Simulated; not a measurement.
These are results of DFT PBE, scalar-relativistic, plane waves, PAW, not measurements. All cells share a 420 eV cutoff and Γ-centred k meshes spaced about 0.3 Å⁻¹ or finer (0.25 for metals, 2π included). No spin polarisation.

All energies are static (0 K, no zero-point motion).

Two forms of SnTe3 were relaxed alike.

A.

Space group R-3m:H (No. 166). a = 4.481 Å, b = 4.481 Å, c = 22.169 Å, α = 90.00°, β = 90.00°, γ = 120.00°
| atom | site | symmetry | x | y | z |
| --- | --- | --- | --- | --- | --- |
| Sn | 3a | -3m | 0.0000 | 0.0000 | 0.0000 |
| Te | 6c | 3m | 0.3333 | 0.6667 | 0.9208 |
| Te | 3b | -3m | 0.6667 | 0.3333 | 0.8333 |

B.

Space group Pmmn:1 (No. 59). a = 5.031 Å, b = 6.401 Å, c = 8.545 Å, α = 90.00°, β = 90.00°, γ = 90.00°
```
atom  site  symmetry       x       y       z
  Sn    2a       mm2  0.0000  0.0000  0.8792
  Te    2b       mm2  0.5000  0.0000  0.0813
  Te    4e       m.. 0.0000  0.2495  0.4162
```

Question: Which is lower in energy, and by how much?

Answer: A is lower, by 16 meV/atom. A has space group R-3m (No. 166), 32.1 Å³/atom and no gap on its mesh; B has space group Pmmn (No. 59), 34.4 Å³/atom and no gap. Counting Te atoms around Sn (those within 1.25 times the shortest such distance or 1.15 times the sum of covalent radii), A has Sn 6 and B has Sn 4. B holds Te–Te chains (shortest 2.89 Å); in A the shortest Te–Te distance is 3.23 Å, near bonding range too. In A, Sn is surrounded by 6 Te at 3.13 Å; Te on a site of symmetry 3m has 3 Sn at 3.13 Å and 3 Te at 3.23 Å; Te on a site of symmetry -3m has 6 Te at 3.23 Å. In B, Sn has 4 Te at 3.05–3.22 Å; around Te on a site of symmetry mm2 lie 4 Sn at 3.05–3.22 Å; Te on a site of symmetry m is surrounded by 2 Te at 2.89 Å and 2 Te at 3.19–3.21 Å. Both come from trial cells of a structure search, whose lowest cell (P4/mmm, 32.9 Å³/atom) lies 65 meV/atom below the lower of the two.

The k mesh leaves some 4 meV/atom of noise in the energy of each metallic cell. No dispersion correction is applied, so the spacing and binding between layers, chains or molecules are poorly described (Pmmn), and this can change margins and order among such cells. These runs have no spin–orbit coupling, which can matter for Te. Cells relaxed within their symmetry can be saddle points. Some types were kept out of the candidates beforehand, so the set may lack a known form.

The R-3m form is modestly favoured over Pmmn, but neither is the ground state, since the search found a cell 65 meV/atom lower. The preference probably reflects a trade-off between Sn–Te and Te–Te bonding. In R-3m, Sn has six equal Te neighbours, as in rocksalt SnTe, and the Te layers continue a nearly simple-cubic network held together by delocalised p σ bonds. Pmmn instead concentrates bonding in shorter Te–Te links at 2.89 Å, while Sn keeps only four close Te neighbours and the volume per atom is larger.

The Te–Te contacts of 3.23 Å in R-3m are too long for ordinary single bonds and suggest electron-rich multicentre bonding. Partly filled, mainly Te p bands would fit the missing gap in both forms. The central Te lies on an inversion centre, so its equal contacts are imposed and don't rule out a Peierls-like split into short and long bonds. Whether SnTe3 would survive decomposition into SnTe and Te, the phases expected at ambient pressure, remains untested.

Run times: 3 of the runs behind this (PBE cell relaxation; inputs of 4 to 8 atoms) took 41 s to 2.7 min of wall time each, on one thread of Intel Xeon 6975P-C (Granite Rapids). Launch command: `dft run input.yaml --threads 1 --pin off --max-ram 2560MiB --backend cpu --events-out ev --progress --plain --runs-dir out`. The hosts were shared, so the times are rough. The program was a development build.
